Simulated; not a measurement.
Theory: DFT PBE, scalar-relativistic, plane waves, PAW. Settings: cutoff 420 eV, Γ-centred meshes spaced at most about 0.3 Å⁻¹, and about 0.25 Å⁻¹ or finer for metals (2π included), Gaussian smearing. No spin polarisation.

All energies are static (0 K, no zero-point motion).

Compare these two cells of Tl3B2As3, each relaxed at this level.

1.

```
Tl B As
1.0
     6.56478    0.00000    0.00000
    -3.28239    5.68527    0.00000
     0.00000    0.00000    5.90449
Tl B As
3 2 3
Direct
  0.33333 0.66667 0.71204
  0.66667 0.33333 0.71204
  0.00000 0.00000 0.22951
  0.33333 0.66667 0.13721
  0.66667 0.33333 0.13721
  0.50000 0.00000 0.28188
  0.00000 0.50000 0.28188
  0.50000 0.50000 0.28188
```

2.

```
Tl B As
1.0
     4.18866    2.41832    3.81963
    -4.18866    2.41832    3.81963
     0.00000   -4.83665    3.81963
Tl B As
3 2 3
Cartesian
  -1.3567 -2.3499 5.7294
  2.7134 0.0000 5.7294
  -1.3567 2.3499 5.7294
  0.0000 0.0000 10.5962
  0.0000 0.0000 0.8626
  0.9622 -3.1701 3.8196
  2.2643 2.4183 3.8196
  -3.2265 0.7518 3.8196
```

**Question.** Which is lower in energy, and by how much?

**Answer.** Cell 1 is lower, by 20 meV/atom. Cell 1 has space group P6mm (No. 183), 27.5 Å³/atom and no gap on its mesh; cell 2 has space group R32 (No. 155), 29.0 Å³/atom and no gap. The shortest distance is 2.08 Å (B–As) in cell 1 and 1.73 Å (B–B) in cell 2. Cell 2 holds B–B pairs (shortest 1.73 Å); in cell 1 the shortest B–B distance is 3.79 Å. The denser one is the lower, and pressure would at first widen the difference. Even the lower one lies +0.48 eV/atom against the reference forms of the elements (uncorrected), so neither is stable at this level. In cell 1, Tl on a site of symmetry 3m is surrounded by 1 B at 2.51 Å, 3 As at 3.17 Å, 1 B at 3.39 Å, 3 Tl at 3.79 Å and 3 As at 3.86 Å; B is surrounded by 3 As at 2.08 Å, 1 Tl at 2.51 Å, 1 Tl at 3.39 Å, 3 B at 3.79 Å and 3 Tl at 3.83 Å; As has 2 B at 2.08 Å, 4 Tl at 3.17–3.30 Å and 4 As at 3.28 Å; 1 more site not described. In cell 2, Tl is surrounded by 2 B at 3.02 Å and 4 As at 3.11–3.19 Å; B is surrounded by 1 B at 1.73 Å, 3 As at 2.11 Å and 3 Tl at 3.02 Å; As is surrounded by 2 B at 2.11 Å and 4 Tl at 3.11–3.19 Å. Both come from invented guesses. The lowest form computed isn't among them: it has space group P31m (No. 157), 24.9 Å³/atom and lies 213 meV/atom below the best shown.

The k mesh leaves some 4 meV/atom of noise in the energy of each metallic cell. Spin–orbit coupling, which can matter for Tl, is left out. Cells relaxed within their symmetry can be saddle points. Some candidate types were left out of the draw beforehand, so a known form may be missing.
